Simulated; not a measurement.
A substitution in LaSb

Level of theory: DFT, PBE, scalar-relativistic, spin polarisation where moments were expected; plane waves to 420 eV with PAW datasets, Gaussian smearing of 0.05 eV.

LaSb was relaxed to zero pressure in the rocksalt structure.

It takes space group Fm-3m (No. 225, cubic). Conventional cell: a = 6.549 Å, b = 6.549 Å, c = 6.549 Å, α = 90.00°, β = 90.00°, γ = 90.00°. La (site symmetry m-3m) has 6 Sb at 3.27 Å as nearest neighbours. Sb (site symmetry m-3m) has 6 La at 3.27 Å as nearest neighbours. Neighbours are those within 15 % of a site's shortest distance, so a longer bond may be listed from one end only.

Results for LaSb: a (Å) 6.549, V (Å³/atom) 35.11, shortest unlike bond (Å) 3.27, gap (eV) semimetal (overlap 0.4), B0 (GPa) 52, E_f (eV/atom) -1.28.

**Question.** All La is replaced by Lu and the cell relaxed again in the same space group. What comes out?

**Answer.** LuSb: a (Å) 6.090, V (Å³/atom) 28.23, shortest unlike bond (Å) 3.04, gap (eV) semimetal (overlap 1.3), B0 (GPa) 61, E_f (eV/atom) -0.99.

The volume changes by −19.6 %, or −7.0 % in mean length, and the shortest unlike bond by -0.23 Å. The bulk modulus goes from 52.0 to 61.1 GPa. The formation energy moves by 0.29 eV/atom, so LaSb is the more strongly bound against its own elements. That goes with its larger difference in electronegativity (Pauling: La 1.10, Lu 1.27, Sb 2.05). From La to Lu the volume falls from 35.11 to 28.23 Å³/atom, 0.50 % in length per added proton. This is the lanthanide contraction: the added 4f electrons screen the growing nuclear charge poorly, so the outer shells shrink.

Whether LuSb forms in this structure isn't claimed. The heavy elements are treated without spin–orbit coupling. Semimetal marks a closed-shell electron count whose filled and empty bands touch or overlap (in eV, over the k-mesh); semilocal functionals overstate such overlaps, so the smaller ones may in fact be gaps. E_f is the formation energy from the elements run alike, at 0 K, without zero-point energy; it is good to about 0.01 eV/atom as a calculation.

All runs used the PAW datasets of the set soft_2.

Timing: 16 of the runs behind this (PBE single point; inputs of 2 atoms) took 3.2 to 22 s of wall time each (median 4.4 s), on 2 threads of Arm Neoverse N1. Launch command of the longest: `dft run input.yaml --threads 2 --pin off --max-ram 2662MiB --backend cpu --events-out ev --progress --plain --runs-dir out`. The hosts were shared with other jobs. The program was a development build.
